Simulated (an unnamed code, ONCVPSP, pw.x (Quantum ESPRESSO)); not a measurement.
From atom to crystal: ONCV potential for protactinium

```json
{"Element": "Pa (Z = 91)", "Generator": "ONCVPSP 4.0.1.1 (patched build)", "Type": "optimised norm-conserving Vanderbilt (ONCV)", "Functional": "PBE", "Relativity": "scalar-relativistic", "Frozen core": "[Xe] 4f14 5d10", "Valence charge": "13", "Reference configuration": "5f2 6s2 6p6 6d1 7s2", "Partial waves": "6s+7s: rc 2.45 bohr, ncon 3, nbas 7, qcut 3.7 1/bohr, 2 projectors; 6p: rc 2.15 bohr, ncon 4, nbas 9, qcut 3.7 1/bohr, 2 projectors, debl 2.6 Ha; 6d: rc 3.05 bohr, ncon 4, nbas 9, qcut 2.7 1/bohr, 2 projectors, debl 0.7 Ha; 5f: rc 2.00 bohr, ncon 3, nbas 8, qcut 8.7 1/bohr, 2 projectors, debl 1.7 Ha", "Local potential": "polynomial inside 2.00 bohr (lpopt 5, dvloc0 0 Ha)", "Core correction": "polynomial model core, fcfact 0.75"}
```

Crystal test: fcc Pa in pw.x 7.5, no spin, 12³ k-points, Fermi–Dirac smearing 0.01 Ry, cutoffs 130/520 Ry. The reference is all-electron LAPW (unnamed code) with the same functional, mesh and smearing; V0 and B0 come from Birch–Murnaghan fits to the pressures at five volumes. Errors are pseudo minus all-electron; Δ is the rms difference of the E(V) curves that follow from these fits, minima aligned, over ±6 % about the mean V0. Mesh and smearing are coarse, so the numbers serve the comparison and aren't converged zero-temperature values; the lattice is a test structure that the element need not adopt.

| V (Å³/atom) | P all-electron (GPa) | P pseudo (GPa) |
| --- | --- | --- |
| 23.947 | 6.09 | 6.35 |
| 24.577 | 3.20 | 3.49 |
| 25.207 | 0.66 | 0.96 |
| 25.837 | -1.58 | -1.27 |
| 26.467 | -3.55 | -3.25 |

All-electron: a0 = 4.665 Å (V0 = 25.38 Å³/atom), B0 = 92.7 GPa.

Pseudopotential: mean pressure error (GPa): +0.29; a0 (Å): 4.670; a0 error (%): +0.11; B0 error (%): -1.7; Δ (meV/atom): 1.7. Atomic configuration tests: 2 of 4 tests not solved or not reliable.

At the middle volume, how do free energy and pressure move when the wave cutoff is lowered (ecutrho kept at four times it)?

```json
{"cutoff (Ry)": "58", "shift of F (meV/atom)": "+129.5", "shift of P (GPa)": "-1.78"}
{"cutoff (Ry)": "78", "shift of F (meV/atom)": "+62.3", "shift of P (GPa)": "-0.43"}
{"cutoff (Ry)": "104", "shift of F (meV/atom)": "+36.3", "shift of P (GPa)": "-1.04"}
```

The run at the middle volume (72 k-points, 13 iterations) took about 3.5 min on one core of a shared host (Neoverse-N1, 64 threads, 124 GiB, load 57).
